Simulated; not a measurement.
# Polymorphs of LaAs

Method: PBE, scalar-relativistic; spin polarisation where moments were expected; PAW, 420 eV, Gaussian smearing of 0.05 eV.

3 relaxed cells of LaAs are compared, each from another structure type and at zero pressure. Energies are at 0 K and, with meshes that differ between cells, good to about 5 meV/atom.

Problem. Rank these starts by the energy of their relaxed cells, lowest first (meV/atom above the lowest).
A. rocksalt
B. CsCl-type
C. zincblende

Solution. A (0), B (356), C (485).

| start | final group | ΔE (meV/atom) | V (Å³/atom) | gap (eV) | B0 (GPa) | unlike neighbours of La | their mean distance (Å) |
| --- | --- | --- | --- | --- | --- | --- | --- |
| rocksalt | Fm-3m | 0 | 29.72 | semimetal (overlap 0.2) | 65 | 6 | 3.10 |
| CsCl-type | Pm-3m | 356 | 26.24 | semimetal (overlap 0.4) | 66 | 8 | 3.24 |
| zincblende | F-43m | 485 | 39.45 | 1.45 | 42 | 4 | 2.95 |

Unlike neighbours are counted within 20 % of the shortest unlike distance from the first La site.

The lowest is the rocksalt start (final group Fm-3m), 356 meV/atom under the CsCl-type start (final group Pm-3m); for scale, kT at 300 K is 26 meV. The bonds lengthen as the coordination of La rises (2.95 Å with 4 neighbours, 3.10 Å with 6 neighbours, 3.24 Å with 8 neighbours), since the same electrons are shared among more bonds, and yet the volume falls (39.4, 29.7, 26.2 Å³/atom), because higher coordination packs the atoms more densely.

Problem. Pressure favours denser forms. At roughly what pressure would one of these overtake the lowest?

Solution. The CsCl-type start (final group Pm-3m). Enthalpies E + PV meet where P = ΔE/ΔV = 0.356 eV / (29.72 − 26.24) Å³ × 160.2 GPa Å³/eV ≈ 16 GPa. This takes both volumes at zero pressure; it is 25 % of the lower form's bulk modulus, so compression changes it a good deal and the figure is a rough guide only. A structure not listed may step in earlier.

Only the structures tried are compared; a structure that wasn't tried may lie lower. The heavy elements are treated without spin–orbit coupling. Semimetal marks a closed-shell electron count whose filled and empty bands touch or overlap (in eV, over the k-mesh); semilocal functionals overstate such overlaps, so the smaller ones may in fact be gaps. Gaps are (generalised) Kohn–Sham gaps.

All runs used the PAW datasets of the set soft_2.

Timing: 24 of the runs behind this (PBE single point; inputs of 2 atoms) needed 0.96 to 20 s of wall time each (median 2 s), on 2 threads of Arm Neoverse V2 or Intel Xeon Platinum 8488C (Sapphire Rapids). Launch command of the longest: `dft run input.yaml --threads 2 --pin off --max-ram 2662MiB --backend cpu --events-out ev --progress --plain --runs-dir out`. The hosts were shared, and the program was a development build.
